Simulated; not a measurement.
Method: DFT PBE, scalar-relativistic, plane waves, PAW. All cells share a 420 eV cutoff and Γ-centred k meshes spaced at most about 0.3 Å⁻¹ (about 0.25 or finer for metals, 2π included). No spin polarisation in the final relaxations.

Temperature and zero-point effects are left out.

Two relaxed structures of Zn2SnN3:

A.

```
CELL_PARAMETERS angstrom
3.61377 2.08641 3.56544
-3.61377 2.08641 3.56544
0.00000 -4.17283 3.56544
ATOMIC_POSITIONS crystal
Zn 0.33722 0.33722 0.33722
Zn 0.66278 0.66278 0.66278
Sn 0.00000 0.00000 0.00000
N 0.82739 0.82739 0.82739
N 0.17261 0.17261 0.17261
N 0.50000 0.50000 0.50000
```

B.

```
CELL_PARAMETERS angstrom
5.41666 0.00000 0.00000
-2.70833 4.69096 0.00000
0.00000 0.00000 2.93892
ATOMIC_POSITIONS crystal
Zn 0.66667 0.33333 0.00000
Zn 0.33333 0.66667 0.00000
Sn 0.00000 0.00000 0.00000
N 0.00000 0.50000 0.50000
N 0.50000 0.00000 0.50000
N 0.50000 0.50000 0.50000
```

**Question.** Which would you expect to be lower, and how large is the difference?

**Answer.** B is lower, by 165 meV/atom. A has space group R-3m (No. 166), 26.9 Å³/atom and no gap on its mesh; B has space group P6/mmm (No. 191), 12.4 Å³/atom and no gap. Counting N atoms around Sn and Zn (those within 1.25 times the shortest such distance or 1.15 times the sum of covalent radii; the shortest distance is added where it is long for a bond), A has Zn 2, Sn 2 and B has Zn 6, Sn 12 from 3.1 Å. Even the lower one lies +1.21 eV/atom against the reference forms of the elements (uncorrected), so neither is stable at this level. Both come from invented guesses. A third cell relaxed alike, in P-3m1, lies 0.73 eV/atom below the lower of the two.

Weakly bound directions are ill-defined at this level, which has no dispersion term (R-3m), and this can change margins and order among such cells. In R-3m, P6/mmm an odd number of electrons in the primitive cell allows no gap without spin; a larger cell or a magnetic state could open one. A magnetic state wasn't ruled out in cells without spin, among them R-3m. Cells relaxed within their symmetry can be saddle points.

Run times: 3 of the runs behind this (PBE cell relaxation; inputs of 6 atoms) needed 51 s to 4.7 min of wall time each, on one thread of Intel Xeon at 2.5 GHz (Skylake/Cascade Lake). Launch command: `dft run input.yaml --threads 1 --pin off --max-ram 2560MiB --backend cpu --events-out ev --progress --plain --runs-dir out`. The hosts were shared, and the program was a development build.
